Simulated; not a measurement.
Cd2SeS, ordered on the rocksalt lattice (R-3m) with 4 atoms a cell: a band-structure calculation (PBE). The geometry is the r2SCAN minimum.

Input file:
```yaml
crystal:
  lattice:
    - [1.9694779109, 1.137078602, 6.4318416064]
    - [-1.9694779109, 1.137078602, 6.4318416064]
    - [0.0, -2.2741572041, 6.4318416064]
  atoms:
    - { symbol: S, position: [1.0, 0.0, 0.0] }
    - { symbol: Se, position: [0.5, 0.5, 0.5] }
    - { symbol: Cd, position: [0.2530031855, 0.2530031855, 0.2530031855] }
    - { symbol: Cd, position: [0.7469968145, 0.7469968145, 0.7469968145] }
kpoints:
  mp_grid: { grid: [8, 8, 8] }
  band_path:
    path:
      - [[0.0, 0.0, 0.0], [0.5, 0.5, 0.5], [0.8124971085842, 0.1875028914158, 0.5]]
      - [[0.5, -0.1875028914158, 0.1875028914158], [0.5, 1.156325642198e-16, -9.640441454439e-17], [0.0, 0.0, 0.0], [0.3437514457079, -0.3437514457079, -1.177152977198e-17]]
      - [[0.6562485542921, 1.605861355183e-16, 0.3437514457079], [0.5, 1.922814967545e-17, 0.5], [0.0, 0.0, 0.0]]
    npoints: 10
hamiltonian:
  xc: pbe
scf:
  occupations: { method: fermi_dirac, width: 0.02 }
  n_extra_bands: 5
output:
  forces: true
  stress: true
  eigenvalues: true
```

Run as `dft run input.yaml --threads 2 --pin off --max-ram 2211MiB --backend cpu --events-out ev --progress --plain --runs-dir out`.

Task: What does the program print?

Result: Abridged output:
```
scf.n_extra_bands = 5 over 31 filled bands (N_el = 62.0): the run solves 36 bands
Functional definition: PBE
Crystal: 4 atoms, lattice volume = 86.423 Å³
Basis set: ecut = 420 eV, 1701 PW (Γ), FFT grids on a1−a3, a2−a3, a3
Symmetry: 12 space group operations
Space group: R-3m (ITA 166)
k-points: 65 of 512
preconditioner: auto → LDOS  [σ=0.020 eV  ℏωp=24.0 eV  β→1.0]
Free energy (F): -22882.015326 eV
Internal energy: -22882.014459 eV  (E = F + TS)
E sigma→0 (E₀):  -22882.014892 eV
Entropy (-TS):   -0.000867 eV (-0.217 meV/atom)
Fermi energy:    10.359017 eV
--- Per-component energies (eV) ---
  E_band       = -1223.970823
  E_kinetic    = 1235.437997
  E_local      = -9147.671878
  E_nonlocal   = -498.689791
  E_hartree    = 4342.376089
  E_xc         = -554.736573
  E_vxc        = -628.872949
  E_paw        = -10679.825851
  E_vpaw       = -868.927982
  E_ewald      = -7578.903949
  E_smearing   = -0.000867
--- Forces (eV/Å), atoms counted from 1 ---
  atom   1  S       0.00000      0.00000      0.00000
  atom   2  Se      0.00000      0.00000      0.00000
  atom   3  Cd      0.00000      0.00000      0.03753
  atom   4  Cd      0.00000      0.00000    -0.03753
--- Stress (GPa, compression-positive) ---
        1.719195       0.000000       0.000000
        0.000000       1.719195       0.000000
        0.000000       0.000000       1.820400
  P = ⅓ Tr σ = 1.7529 GPa (17.529 kbar)
```
Iteration counts and the last digits belong to this one run.

Levels along the path, in eV from the valence top (v1 is the last filled band, c1 the first empty one):

| point | distance (1/Å) | v1 | c1 |
| --- | --- | --- | --- |
| Γ | 0.00 | 0.00 | 0.43 |
| · | 0.10 | -0.02 | 0.76 |
| · | 0.20 | -0.06 | 1.37 |
| · | 0.29 | -0.12 | 1.98 |
| · | 0.39 | -0.17 | 2.53 |
| T | 0.49 | -0.19 | 2.87 |
| · | 0.69 | -0.18 | 3.33 |
| · | 0.89 | -0.48 | 3.35 |
| · | 1.09 | -1.11 | 2.56 |
| · | 1.29 | -1.29 | 2.17 |
| H₂ | 1.49 | -1.24 | 2.53 |
| H₀ | 1.49 | -1.24 | 2.53 |
| · | 1.55 | -1.29 | 2.76 |
| · | 1.66 | -1.43 | 3.19 |
| · | 1.78 | -1.56 | 3.21 |
| · | 1.90 | -1.48 | 2.73 |
| · | 2.02 | -1.17 | 2.24 |
| L | 2.08 | -1.11 | 2.16 |
| · | 2.18 | -1.09 | 2.14 |
| · | 2.36 | -0.93 | 2.36 |
| · | 2.55 | -0.65 | 2.89 |
| · | 2.74 | -0.30 | 2.02 |
| · | 2.93 | -0.04 | 0.76 |
| Γ | 3.02 | 0.00 | 0.43 |
| · | 3.13 | -0.07 | 0.84 |
| · | 3.35 | -0.41 | 2.29 |
| · | 3.57 | -0.16 | 3.24 |
| · | 3.79 | -0.23 | 3.09 |
| · | 4.01 | -0.82 | 2.86 |
| S₀ | 4.12 | -1.19 | 2.25 |
| S₂ | 4.12 | -1.19 | 2.25 |
| · | 4.22 | -1.09 | 1.69 |
| · | 4.31 | -0.69 | 1.11 |
| · | 4.41 | -0.38 | 0.53 |
| · | 4.51 | -0.20 | 0.03 |
| F | 4.61 | -0.14 | -0.11 |
| · | 4.81 | -0.18 | 0.41 |
| · | 5.00 | -0.35 | 1.58 |
| · | 5.20 | -0.46 | 2.52 |
| · | 5.40 | -0.23 | 1.36 |
| Γ | 5.59 | 0.00 | 0.43 |

PBE gives no gap: the lowest nominally empty band dips 0.12 eV below the top of the last filled one (its bottom at S₂–F (0.90 of the way from S₂), the top at Γ), so the cell is a metal or semimetal at this level. The gap is the least over the mesh and the extra points. The mean pressure at these positions is +1.75 GPa, compression counted positive. The largest force is 0.04 eV/Å.

No spin polarisation and no zero-point or thermal motion; the cell was built from a prototype and may be hypothetical.

Spin-orbit coupling is left out.

Where bands overlap, v1 and c1 are numbered by the electron count and aren't everywhere filled or empty.

Wall time of the runs with 4 atoms in the input: PBE band structure, 21 s; PBE relaxation, 84 s; r2SCAN relaxation, 2.2 min. They ran on 2 threads (processor not recorded). This isn't a like-for-like benchmark. The program was a development build.
